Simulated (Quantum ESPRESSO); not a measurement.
# BP (F-43m): modes at Γ and the response to a field

Aim: the zone-centre modes of BP (F-43m).

Method: DFT PBE, scalar-relativistic, plane waves, GBRV ultrasoft pseudopotentials, in Quantum ESPRESSO 7.5.

### Step 1. The starting structure

The structure is cubic, space group F-43m (No. 216). Conventional cell: a = 4.538 Å, b = 4.538 Å, c = 4.538 Å, α = 90.00°, β = 90.00°, γ = 90.00°. Nearest to B lie 4 P at 1.97 Å. Nearest to P lie 4 B at 1.97 Å. Farther neighbours are not listed.

### Step 2. A first look

A cheap run with smearing and empty bands tells whether the crystal has a gap, which decides between fixed occupations and smearing later on.

The input, probe.in:

```
 &control
    calculation='scf',
    prefix='x',
    outdir='./tmp',
    pseudo_dir='./pseudo',
    tprnfor=.true.,
    tstress=.true.,
    verbosity='high',
 /
 &system
    ibrav=0,
    nat=2,
    ntyp=2,
    ecutwfc=50.0,
    ecutrho=400.0,
    occupations='smearing',
    smearing='gaussian',
    degauss=0.01,
 /
 &electrons
    conv_thr=1.0d-07,
    mixing_beta=0.7,
    electron_maxstep=100,
 /
ATOMIC_SPECIES
 B      10.8100  B.upf
 P      30.9738  P.upf
CELL_PARAMETERS angstrom
    -2.269000000    0.000000000    2.269000000
     0.000000000    2.269000000    2.269000000
    -2.269000000    2.269000000    0.000000000
ATOMIC_POSITIONS crystal
 B      0.000000000   0.000000000   0.000000000
 P      0.250000000   0.250000000   0.250000000
K_POINTS automatic
 6 6 6 0 0 0
```

The run is started by

```
OMP_NUM_THREADS=1 mpirun -n 4 pw.x -nk 4 -in probe.in > probe.out
```

Output:

```text
[banners, grids, parts of the stress and lines that vanish by symmetry left out]
Program PWSCF v.7.5
     Message from routine setup:
     using ibrav=0 with symmetry is DISCOURAGED, use correct ibrav instead
[...]
kinetic-energy cutoff     =      50.0000  Ry
     charge density cutoff     =     400.0000  Ry
     scf convergence threshold =      1.0E-07
[...]
Exchange-correlation=  SLA  PW   PBX  PBC
                           (   1   4   3   4   0   0   0)
[...]
24 Sym. Ops. (no inversion) found
[...]
(     0          1          0      )
                  (     0          0          1      )
[...]
(  0.0000000  1.0000000  0.0000000 )
                  ( -0.0000000 -0.0000000  1.0000000 )
[...]
(     1          0         -1      )
                  (     0          0         -1      )
[...]
(  0.0000000  1.0000000  0.0000000 )
[...]
(    -1          0          1      )
                  (    -1          0          0      )
[...]
( -0.0000000 -0.0000000  1.0000000 )
                  (  0.0000000 -1.0000000 -0.0000000 )
[...]
number of k points=    16  Gaussian smearing, width (Ry)=  0.0100
[...]
End of self-consistent calculation
[...]
the Fermi energy is     9.8996 ev
!    total energy              =     -21.97229637 Ry
[...]
convergence has been achieved in   6 iterations
[...]
atom    1 type  1   force =     0.00000000    0.00000000   -0.00000000
     atom    2 type  2   force =     0.00000000    0.00000000   -0.00000000
[...]
Total force =     0.000000     Total SCF correction =     0.000000
[...]
total   stress  (Ry/bohr**3)                   (kbar)     P=       10.28
[...]
XML data file, charge density, pseudopotentials, collected wavefunctions

   JOB DONE.
```

It took 2.1 s on 4 MPI ranks of Arm Neoverse V1, shared host; 7.8 s of CPU time.

Read from the output:

- volume per atom: 11.68 Å³
- pressure: 1.028 GPa
- gap on the k-mesh: 1.345 eV

A gap of 1.3 eV opens on this mesh, so the crystal is taken as an insulator; the start stands at 1.0 GPa.

### Step 3. Relaxing the cell and atoms

The relaxation runs at a cutoff a fifth above that of the response, since stress converges more slowly with the basis than frequencies do. Forces and stress are brought to rest with tight thresholds.

The input, relax.in:

```
 &control
    calculation='vc-relax',
    prefix='x',
    outdir='./tmp',
    pseudo_dir='./pseudo',
    tprnfor=.true.,
    tstress=.true.,
    forc_conv_thr=2.0d-05,
    etot_conv_thr=1.0d-07,
    nstep=40,
 /
 &system
    ibrav=0,
    nat=2,
    ntyp=2,
    ecutwfc=60,
    ecutrho=480.0,
    occupations='fixed',
    nbnd=6,
 /
 &electrons
    conv_thr=1.0d-11,
    mixing_beta=0.7,
    electron_maxstep=100,
 /
 &ions
 /
 &cell
    press_conv_thr=0.2,
 /
ATOMIC_SPECIES
 B      10.8100  B.upf
 P      30.9738  P.upf
CELL_PARAMETERS angstrom
    -2.269000000    0.000000000    2.269000000
     0.000000000    2.269000000    2.269000000
    -2.269000000    2.269000000    0.000000000
ATOMIC_POSITIONS crystal
 B      0.000000000   0.000000000   0.000000000
 P      0.250000000   0.250000000   0.250000000
K_POINTS automatic
 10 10 10 0 0 0
```

The run is started by

```
OMP_NUM_THREADS=1 mpirun -n 4 pw.x -nk 4 -in relax.in > relax.out
```

Output:

```text
[banners, grids, parts of the stress and lines that vanish by symmetry left out]
[banner, memory and clock lines left out]
Program PWSCF v.7.5

[...]
kinetic-energy cutoff     =      60.0000  Ry
     charge density cutoff     =     480.0000  Ry
     scf convergence threshold =      1.0E-11
[...]
energy convergence thresh.=      1.0E-07
     force convergence thresh. =      2.0E-05
     press convergence thresh. =      2.0E-01
     Exchange-correlation=  SLA  PW   PBX  PBC
                           (   1   4   3   4   0   0   0)
[...]
24 Sym. Ops. (no inversion) found
[...]
number of k points=    47
[...]
End of self-consistent calculation
[...]
highest occupied, lowest unoccupied level (ev):     9.2136   10.4663
!    total energy              =     -21.97371944 Ry
[...]
convergence has been achieved in  10 iterations
[...]
atom    1 type  1   force =     0.00000000    0.00000000   -0.00000000
     atom    2 type  2   force =     0.00000000    0.00000000   -0.00000000
     Total force =     0.000000     Total SCF correction =     0.000000
[...]
total   stress  (Ry/bohr**3)                   (kbar)     P=        8.71
[...]
number of bfgs steps    =   0
[...]
CELL_PARAMETERS (angstrom)
[...]
ATOMIC_POSITIONS (crystal)
B               -0.0000000000       -0.0000000000        0.0000000000
P                0.2500000000        0.2500000000        0.2500000000
[...]
New effective cutoffs (rho, wfc):  476.90   59.82
[...]
End of self-consistent calculation
[...]
highest occupied, lowest unoccupied level (ev):     9.1535   10.4121
!    total energy              =     -21.97374359 Ry
[...]
convergence has been achieved in   7 iterations
[...]
atom    1 type  1   force =    -0.00000000    0.00000000   -0.00000000
     atom    2 type  2   force =     0.00000000   -0.00000000    0.00000000
     Total force =     0.000000     Total SCF correction =     0.000000
[...]
total   stress  (Ry/bohr**3)                   (kbar)     P=        1.44
[...]
number of bfgs steps    =   1
[...]
CELL_PARAMETERS (angstrom)
[...]
ATOMIC_POSITIONS (crystal)
B               -0.0000000000       -0.0000000000        0.0000000000
P                0.2500000000        0.2500000000        0.2500000000
[...]
New effective cutoffs (rho, wfc):  476.62   59.78
[...]
End of self-consistent calculation
[...]
highest occupied, lowest unoccupied level (ev):     9.1416   10.4013
!    total energy              =     -21.97374428 Ry
[...]
convergence has been achieved in   7 iterations
[...]
atom    1 type  1   force =    -0.00000000    0.00000000   -0.00000000
     atom    2 type  2   force =     0.00000000    0.00000000    0.00000000
     Total force =     0.000000     Total SCF correction =     0.000000
[...]
total   stress  (Ry/bohr**3)                   (kbar)     P=        0.01
[...]
number of bfgs steps    =   2
[...]
small trust_radius: resetting bfgs history
[...]
CELL_PARAMETERS (angstrom)
[...]
ATOMIC_POSITIONS (crystal)
B               -0.0000000000       -0.0000000000        0.0000000000
P                0.2500000000        0.2500000000        0.2500000000
[...]
New effective cutoffs (rho, wfc):  476.62   59.78
[...]
End of self-consistent calculation
[...]
highest occupied, lowest unoccupied level (ev):     9.1415   10.4012
!    total energy              =     -21.97374428 Ry
[...]
convergence has been achieved in   3 iterations
[...]
atom    1 type  1   force =     0.00000000    0.00000000    0.00000000
     atom    2 type  2   force =    -0.00000000   -0.00000000   -0.00000000
     Total force =     0.000000     Total SCF correction =     0.000000
[...]
total   stress  (Ry/bohr**3)                   (kbar)     P=        0.00
[...]
bfgs converged in   4 scf cycles and   3 bfgs steps
[...]
End of BFGS Geometry Optimization
     Final enthalpy           =     -21.9737442827 Ry
     File ./tmp/x.bfgs deleted, as requested
[...]
CELL_PARAMETERS (angstrom)
[...]
ATOMIC_POSITIONS (crystal)
B               -0.0000000000       -0.0000000000        0.0000000000
P                0.2500000000        0.2500000000        0.2500000000
[...]
Final scf calculation at the relaxed structure.
[...]
kinetic-energy cutoff     =      60.0000  Ry
     charge density cutoff     =     480.0000  Ry
     scf convergence threshold =      1.0E-13
[...]
press convergence thresh. =      2.0E-01
     Exchange-correlation=  SLA  PW   PBX  PBC
                           (   1   4   3   4   0   0   0)
[...]
24 Sym. Ops. (no inversion) found
[...]
number of k points=    47
[...]
c_bands:  1 eigenvalues not converged
     c_bands:  1 eigenvalues not converged
[...]
End of self-consistent calculation
[...]
highest occupied, lowest unoccupied level (ev):     9.1415   10.4012
!    total energy              =     -21.97374741 Ry
[...]
convergence has been achieved in  19 iterations
[...]
atom    1 type  1   force =     0.00000000   -0.00000000    0.00000000
     atom    2 type  2   force =    -0.00000000   -0.00000000   -0.00000000
     Total force =     0.000000     Total SCF correction =     0.000000
[...]
total   stress  (Ry/bohr**3)                   (kbar)     P=        0.00
[...]
XML data file, charge density, pseudopotentials, collected wavefunctions
```

The job ended after 16 s (4 MPI ranks).

Step by step:

```
step  energy less that of the first step (eV)  largest force (eV/Å)  pressure (GPa)  volume (Å³)
   1                                   0.0000                0.0000            0.87        23.36
   2                                  -0.0003                0.0000            0.14        23.47
   3                                  -0.0003                0.0000            0.00        23.49
   4                                  -0.0003                0.0000            0.00        23.49
   5                                  -0.0004                0.0000            0.00        23.49
```

```
conventional cell, symmetrised  before  after  change
                         a (Å)   4.538  4.546  +0.2 %
                         b (Å)   4.538  4.546  +0.2 %
                         c (Å)   4.538  4.546  +0.2 %
              volume (Å³/atom)   11.68  11.74  +0.5 %
```

The relaxed structure:

```cif
data_structure
_symmetry_space_group_name_H-M 'P 1'
_symmetry_Int_Tables_number 1
_cell_length_a 3.2146
_cell_length_b 3.2146
_cell_length_c 3.2146
_cell_angle_alpha 60.000
_cell_angle_beta 60.000
_cell_angle_gamma 60.000
_cell_volume 23.49
loop_
_atom_site_label
_atom_site_type_symbol
_atom_site_fract_x
_atom_site_fract_y
_atom_site_fract_z
_atom_site_occupancy
B1 B 0.00000 0.00000 0.00000 1
P2 P 0.25000 0.25000 0.25000 1
```

The last row of the table of steps is pw.x's closing run on a basis chosen anew for the final cell, so its energy can jump.

Read from the output:

```
volume per atom   : 11.74 Å³
pressure          : 0 GPa
gap on the k-mesh : 1.260 eV
```

The volume changes by +0.5 % from the cell with which this run began.

### Step 4. Ground state

Perturbation theory inherits every error of the wavefunctions, so the threshold is set near the limit of the arithmetic. With a gap, occupations are fixed, which also allows the response to an electric field.

The input, scf.in:

```
 &control
    calculation='scf',
    prefix='x',
    outdir='./tmp',
    pseudo_dir='./pseudo',
    tprnfor=.true.,
    tstress=.true.,
 /
 &system
    ibrav=0,
    nat=2,
    ntyp=2,
    ecutwfc=50.0,
    ecutrho=400.0,
    occupations='fixed',
    nbnd=6,
 /
 &electrons
    conv_thr=1.0d-12,
    mixing_beta=0.7,
    electron_maxstep=100,
 /
ATOMIC_SPECIES
 B      10.8100  B.upf
 P      30.9738  P.upf
CELL_PARAMETERS angstrom
    -2.273032772    0.000000000    2.273032772
     0.000000000    2.273032772    2.273032772
    -2.273032772    2.273032772    0.000000000
ATOMIC_POSITIONS crystal
 B      0.000000000   0.000000000   0.000000000
 P      0.250000000   0.250000000   0.250000000
K_POINTS automatic
 12 12 12 0 0 0
```

The run is started by

```
OMP_NUM_THREADS=1 mpirun -n 4 pw.x -nk 4 -in scf.in > scf.out
```

Output:

```text
[banners, grids, parts of the stress and lines that vanish by symmetry left out]
[banner, memory and clock lines left out]
Program PWSCF v.7.5

[...]
kinetic-energy cutoff     =      50.0000  Ry
     charge density cutoff     =     400.0000  Ry
     scf convergence threshold =      1.0E-12
[...]
Exchange-correlation=  SLA  PW   PBX  PBC
                           (   1   4   3   4   0   0   0)
[...]
24 Sym. Ops. (no inversion) found
[...]
number of k points=    72
[...]
c_bands:  1 eigenvalues not converged
[...]
c_bands:  4 eigenvalues not converged
[...]
End of self-consistent calculation
[...]
highest occupied, lowest unoccupied level (ev):     9.1418   10.3980
!    total energy              =     -21.97359084 Ry
[...]
convergence has been achieved in  11 iterations
[...]
atom    1 type  1   force =     0.00000000    0.00000000    0.00000000
     atom    2 type  2   force =     0.00000000    0.00000000    0.00000000
     Total force =     0.000000     Total SCF correction =     0.000000
[...]
total   stress  (Ry/bohr**3)                   (kbar)     P=        0.22
[...]
XML data file, charge density, pseudopotentials, collected wavefunctions
```

It took 5.2 s on 4 MPI ranks; 20 s of CPU time.

This step gave:

```
pressure          : 0.02200 GPa
gap on the k-mesh : 1.256 eV
```

The cell stands at 0.022 GPa, close enough for phonons.

[end of part 1 of 5]

[Host names and launcher messages were left out of these logs when they were recorded.]

[Logs are printed without paths, hosts, clocks, repeated set-up lines and the standing remarks that a program may print on its own settings, such as how far it seeks lower states.]

[Hosts, paths, dates, database ids (printed as entryN), source tags and the programs' standing remarks are cut or masked in the printed files.]
